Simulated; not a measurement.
Level of theory: DFT PBE, scalar-relativistic, plane waves, PAW. Settings: cutoff 420 eV, Γ-centred meshes spaced at most about 0.3 Å⁻¹, and about 0.25 Å⁻¹ or finer for metals (2π included), Gaussian smearing. No spin polarisation in the final relaxations.

All energies are static (0 K, no zero-point motion).

Compare these two cells of BeBr₃, each relaxed at this level.

A.

Space group P6/mmm (No. 191). a = 5.164 Å, b = 5.164 Å, c = 4.361 Å, α = 90.00°, β = 90.00°, γ = 120.00°
```
atom  site  symmetry       x       y       z
  Be    1a     6/mmm  0.0000  0.0000  0.0000
  Br    1b     6/mmm  0.0000  0.0000  0.5000
  Br    2c      -6m2  0.3333  0.6667  0.0000
```

B.

Space group P6_3/mmc (No. 194). a = 11.197 Å, b = 11.197 Å, c = 3.001 Å, α = 90.00°, β = 90.00°, γ = 120.00°
| atom | site | symmetry | x | y | z |
| --- | --- | --- | --- | --- | --- |
| Be | 2c | -6m2 | 0.6667 | 0.3333 | 0.7500 |
| Br | 6h | mm2 | 0.2341 | 0.4682 | 0.7500 |

Question: Which form is favoured at zero pressure, and by what margin per atom?

Answer: B is lower, by 0.30 eV/atom. A has space group P6/mmm (No. 191), 25.2 Å³/atom and no gap on its mesh; B has space group P6_3/mmc (No. 194), 40.7 Å³/atom and no gap. Counting Br atoms around Be (those within 1.25 times the shortest such distance or 1.15 times the sum of covalent radii), A has Be 2 and B has Be 6. Both come from invented guesses.

No dispersion correction is applied, so the spacing and binding between layers, chains or molecules are poorly described (P6/mmm, P6_3/mmc), and this can change margins and order among such cells. In P6/mmm an odd number of electrons in the primitive cell allows no gap without spin; a larger cell or a magnetic state could open one. A magnetic state wasn't ruled out in cells without spin, among them P6/mmm. Cells relaxed within their symmetry can be saddle points.

Timing: of two of the runs behind this (PBE cell relaxation; inputs of 4 to 8 atoms), the shorter took 11 s of wall time and the longer 2.5 min, on one thread of Intel Xeon 6975P-C (Granite Rapids). Launch command: `dft run input.yaml --threads 1 --pin off --max-ram 2560MiB --backend cpu --events-out ev --progress --plain --runs-dir out`. The hosts were shared with other jobs. The program was a development build.
